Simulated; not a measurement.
# NiO, rocksalt type: two electronic states of one cell

Aim: solve NiO, rocksalt type (a structure type of another compound, with these elements put in) from each of its saved states, at one geometry and mesh, and see which is lowest and how they differ.

All numbers below are computed with an electronic-structure code (DFT, r2SCAN, plane waves, PAW).

### 1 Geometry

Symmetry: Fm-3m, No. 225, cubic system. The conventional cell has a = 4.254 Å, b = 4.254 Å, c = 4.254 Å, α = 90.00°, β = 90.00°, γ = 90.00°. Ni (site symmetry m-3m) is surrounded by 6 O at 2.13 Å. O (site symmetry m-3m) is surrounded by 6 Ni at 2.13 Å.

The coordinates stand in the input below.

The states: A, Ni1 up, Ni2 up (collinear spin); B, Ni1 up, Ni2 down (collinear spin). Each run reads its own saved solution as saved_state.

### 2 State A: the run

input.yaml reads:

```yaml
crystal:
  lattice:
    - [4.25438869, 2.12719434, 2.12719434]
    - [2.12719434, 4.25438869, 2.12719434]
    - [2.12719434, 2.12719434, 4.25438869]
  atoms:
    - { symbol: Ni, position: [0.0, 0.0, 0.0], spin: 2.0 }
    - { symbol: Ni, position: [0.5, 0.5, 0.5], spin: 2.0 }
    - { symbol: O, position: [0.25, 0.25, 0.25] }
    - { symbol: O, position: [0.75, 0.75, 0.75] }
kpoints:
  mp_grid: { grid: [7, 7, 7], shift: [0, 0, 0] }
magnetization:
  spin_polarized: true
scf:
  occupations: { method: fermi_dirac, width: 0.05 }
  lower_state_search: "off"
  max_iter: 200
hamiltonian:
  pseudopotentials: { kind: paw }
  xc: r2scan
basis:
  ecutwfc: 500
  fft_grid_basis: typed
output:
  forces: true
  stress: true
  eigenvalues: true
  bader: true
  populations: true
  elf: true
  write_potential: true
  volumetric_format: npy
  dos:
    e_range: [-12, 8]
    de: 0.05
    projected: { site_lists: { Ni: [Ni], O: [O] } }
checkpoint:
  read: saved_state
```

Standard output, shortened:

```text
Warning: RAYON_NUM_THREADS=1 ignored (pool sized by the plan → 1); use --threads N
[...]
Pseudopotentials: kind: paw
Pseudopotential: Ni, paw, valence charge 18, recommended cutoff 500 eV (meta_gga), Ni.paw
Pseudopotential: O, paw, valence charge 6, recommended cutoff 500 eV (meta_gga), O.paw
Functional definition: r2SCAN
[...]
Crystal: 4 atoms, lattice volume = 38.502 Å³
Basis set: ecut = 500 eV, 1007 PW (Γ), exchange–correlation on 160×160×160 points (64 copies of the dense FFT grid, shifted against one another)
Bands: 32, of which v1, the nominal top of the filled ones, is band 24 counted from 1 (23 counted from 0)
Symmetry: 24 space group operations
Space group: Fm-3m (ITA 225), of the structure as read, at distance tolerance 3.4e-5 Å
Magnetic group: BNS 225.116 (UNI 1618), of the structure as read, at distance tolerance 3.4e-5 Å
k-points: 44 of 343
[...]
Starting moments: Σ|m| = 4 μB on 2 of 4 sites; this step starts from the density that it was given
[...]
SCF iter   1: F=-12826.744777 eV  HF=-12825.147738 eV  |F-HF|=1.60e0  |Δ(HF+E_count)|=         —  Δρ=4.66e-2 (↑5.74e-3 ↓4.66e-2)  dr2=4.44e-2  dr2_τ=1.08e-2  dr2_m=2.10e-1  M=4.000 μB ∫|m|=4.113 μB  β_m=1.00  ethr=9.21e-5  ⟨swp⟩=2.0  Hψ=15357  notcnv=0
[...]
spin-set hold released at iteration 6 (settled: charge residual and site-moment steps within their bounds): the magnetisation degrees of freedom join the quasi-Newton model from the next iteration; the mixer history was flushed
[...]
SCF converged after 11 iterations
Magnetization: 4.0000 μB (26.0000 up, 22.0000 down)
Absolute magnetization: 4.0312 μB (∫|ρ↑−ρ↓|, with the PAW one-centre terms)
Spin contamination: 0.0052 ħ² per cell (⟨S²⟩ above its minimum at these occupations)
Per-site moments (μB) at R_I (Å): [(1.677596769998354, 0.8774676683437499), (1.677596769998354, 0.8774676683437499), (0.28042074255508803, 0.8774676683437499), (0.28042074255508803, 0.8774676683437499)]
Free energy (F): -12826.827791 eV
[...]
E sigma→0 (E₀):  -12826.827791 eV
Entropy (-TS):   -0.000001 eV (-0.000 meV/atom)
Fermi energy:    13.340894 eV
[...]
--- Forces (eV/Å), atoms counted from 1 ---
  atom   1  Ni    -0.00000000     0.00000000    -0.00000000
  atom   2  Ni     0.00000000     0.00000000    -0.00000000
  atom   3  O     -0.00000000    -0.00000000    -0.00000000
  atom   4  O     -0.00000000    -0.00000000     0.00000000
[...]
--- Stress (GPa, compression-positive) ---
       -9.048497      -0.000650      -0.000650
       -0.000650      -9.048497      -0.000650
       -0.000650      -0.000650      -9.048497
  P = ⅓ Tr σ = -9.0485 GPa (-90.485 kbar)
--- Band table (eV; the first three rows and the last of 88) ---
[...]
--- Löwdin populations: 4 sites ---
  site symbol       q [e]    m [muB]
     0     Ni     16.8061     1.6585
     1     Ni     16.8061     1.6585
     2      O      7.0804     0.3428
     3      O      7.0804     0.3428
  spilling = 0.004732 (of n_electrons = 48.000000)
--- Bader charges: 4 sites ---
  site symbol  charge [e]  shift [e]    m [muB]
     0     Ni      1.2788     0.0033     1.7097
     1     Ni      1.2788     0.0033     1.7097
     2      O     -1.2788     0.0033     0.2903
     3      O     -1.2788     0.0033     0.2903
  estimated error of the sums over rays = 4.0e-4 e
```

Wall time 51 s (1 thread of an Arm CPU, shared host); peak memory 0.69 GiB.

### 3 State A: levels and charges

Counts of states in windows (eV from the Fermi level; tetrahedra), total and projected:

```
from    to  total    up  down  Ni d   O p
-8.0  -7.0   1.27  1.07  0.20  0.27  0.80
-7.0  -6.0   3.79  2.39  1.39  1.19  2.28
-6.0  -5.0   2.93  2.01  0.92  1.16  1.66
-5.0  -4.0   3.10  0.52  2.58  0.97  2.05
-4.0  -3.0   3.81  2.92  0.89  2.92  0.81
-3.0  -2.0   6.11  4.95  1.16  4.92  1.06
-2.0  -1.0   6.50  1.65  4.85  4.94  1.47
-1.0   0.0   0.50  0.50  0.00  0.19  0.30
 0.0   1.0   0.20  0.00  0.20  0.19  0.01
 1.0   2.0   2.16  0.00  2.15  1.86  0.17
 2.0   3.0   1.68  0.03  1.65  1.21  0.38
 3.0   4.0   0.13  0.07  0.05  0.01  0.03
```

On the mesh the valence top lies at -0.51 eV and the conduction bottom at 0.46 eV on this scale.

By element, from the tables in the log (a charge is positive for electrons lost): Löwdin charges also hold the electrons that the projection spills.

```
element  atoms  Bader charge (e)  Bader volume (Å³)  Löwdin charge (e)  Bader moment, size (μB)
     Ni      2             +1.28                8.7              +1.19                     1.71
      O      2             -1.28               10.5              -1.08                     0.29
```

The Löwdin projection spills 0.5 % of the electrons and depends on the orbitals chosen; where it disagrees with Bader's partition, neither is an observable.

The main site moments: Ni1 up, Ni2 up.

### 4 Run from state B

input.yaml, as its differences from that of step 2:

```diff
@@ -7,3 +7,3 @@
     - { symbol: Ni, position: [0.0, 0.0, 0.0], spin: 2.0 }
-    - { symbol: Ni, position: [0.5, 0.5, 0.5], spin: 2.0 }
+    - { symbol: Ni, position: [0.5, 0.5, 0.5], spin: -2.0 }
     - { symbol: O, position: [0.25, 0.25, 0.25] }
@@ -12,2 +12,13 @@
   mp_grid: { grid: [7, 7, 7], shift: [0, 0, 0] }
+  band_path:
+    path:
+      - [0.0, 0.0, 0.0]
+      - [0.5, 1.0, 0.5]
+      - [0.875, 1.25, 0.875]
+      - [1.125, 1.125, 0.75]
+      - [0.0, 0.0, 0.0]
+      - [1.0, 1.0, 1.0]
+      - [1.0, 1.25, 0.75]
+      - [0.5, 1.0, 0.5]
+    npoints: 8
 magnetization:
```

Standard output, shortened:

```text
Warning: RAYON_NUM_THREADS=1 ignored (pool sized by the plan → 1); use --threads N
[...]
[... 4 set-up lines as earlier in the session ...]
[...]
Crystal: 4 atoms, lattice volume = 38.502 Å³
Basis set: ecut = 500 eV, 1007 PW (Γ), exchange–correlation on 160×160×160 points (64 copies of the dense FFT grid, shifted against one another)
Bands: 32, of which v1, the nominal top of the filled ones, is band 24 counted from 1 (23 counted from 0)
Symmetry: 12 space group operations
Space group: R-3m (ITA 166), of the structure as read, at distance tolerance 3.4e-5 Å
Magnetic group: BNS 166.102 (UNI 1332), of the structure as read, at distance tolerance 3.4e-5 Å
k-points: 44 of 343
[...]
  atom   1  Ni     0.00000000     0.00000000     0.00000000
  atom   2  Ni    -0.00000000    -0.00000000    -0.00000000
  atom   3  O      0.00000047     0.00000047     0.00000047
  atom   4  O     -0.00000047    -0.00000047    -0.00000047
[...]
--- Stress (GPa, compression-positive) ---
      -12.297487      -0.164609      -0.164609
       -0.164609     -12.297487      -0.164609
       -0.164609      -0.164609     -12.297487
  P = ⅓ Tr σ = -12.2975 GPa (-122.975 kbar)
--- Band table (eV; the first three rows and the last of 88) ---
[...]
--- Löwdin populations: 4 sites ---
  site symbol       q [e]    m [muB]
     0     Ni     16.8375     1.5704
     1     Ni     16.8375    -1.5704
     2      O      7.0524    -0.0000
     3      O      7.0524    -0.0000
  spilling = 0.004586 (of n_electrons = 48.000000)
--- Bader charges: 4 sites ---
  site symbol  charge [e]  shift [e]    m [muB]
     0     Ni      1.2558     0.0032     1.6047
     1     Ni      1.2558     0.0032    -1.6047
     2      O     -1.2558     0.0032     0.0000
     3      O     -1.2558     0.0032     0.0000
  estimated error of the sums over rays = 3.8e-4 e
```

Run time: 55 s. Hardware: 1 thread of an Arm CPU, shared host; peak memory 0.7 GiB.

### 5 What state B looks like

States per cell by energy window, from dos.tsv and pdos.tsv (tetrahedra; eV from the Fermi level):

```
from    to  total    up  down  Ni d   O p
-8.0  -7.0   1.60  0.80  0.80  0.31  1.02
-7.0  -6.0   2.50  1.25  1.25  0.50  1.73
-6.0  -5.0   4.89  2.44  2.44  2.12  2.64
-5.0  -4.0   2.77  1.38  1.38  0.82  1.88
-4.0  -3.0   1.56  0.78  0.78  1.30  0.24
-3.0  -2.0   7.50  3.75  3.75  6.13  1.23
-2.0  -1.0   7.19  3.60  3.60  5.45  1.62
-1.0   0.0   0.00  0.00  0.00  0.00  0.00
 0.0   1.0   0.00  0.00  0.00  0.00  0.00
 1.0   2.0   3.49  1.75  1.75  2.78  0.54
 2.0   3.0   0.56  0.28  0.28  0.40  0.11
 3.0   4.0   0.12  0.06  0.06  0.00  0.02
 4.0   5.0   0.23  0.11  0.11  0.01  0.05
```

On the mesh the valence top lies at -1.25 eV and the conduction bottom at 1.22 eV on this scale.

Gathered by element (positive charge: electrons given up): Löwdin charges also hold the electrons that the projection spills.

```
element  atoms  Bader charge (e)  Bader volume (Å³)  Löwdin charge (e)  Bader moment, size (μB)
     Ni      2             +1.26                8.8              +1.16                     1.60
      O      2             -1.26               10.5              -1.05                     0.00
```

Löwdin charges rest on a small set of atomic orbitals that misses 0.5 % of the electrons, so they need not add up to the cell's charge and can differ from Bader's even in sign.

The main site moments: Ni1 up, Ni2 down.

### 6 Comparison

```
state  free energy (meV/atom)  largest site moment (μB)  size of the net moment (μB/cell)  gap (eV)  pressure (GPa)  largest force (eV/Å)  SCF cycles
    A                    72.3                      1.68                              4.00      0.97            -9.0                  0.00          11
    B                     0.0                      1.60                              0.00      2.37           -12.3                  0.00          11
```

What this shows: State B wins by 72.3 meV per atom over A. Gaps that take in a band path and gaps read on the mesh alone aren't sampled alike. At the same volume their pressures differ by 3.2 GPa. Every run converged, so convergence alone does not show that a state is the lowest.

Limits of this run: gaps of Fe, Co and Ni magnets can come out low on these datasets.
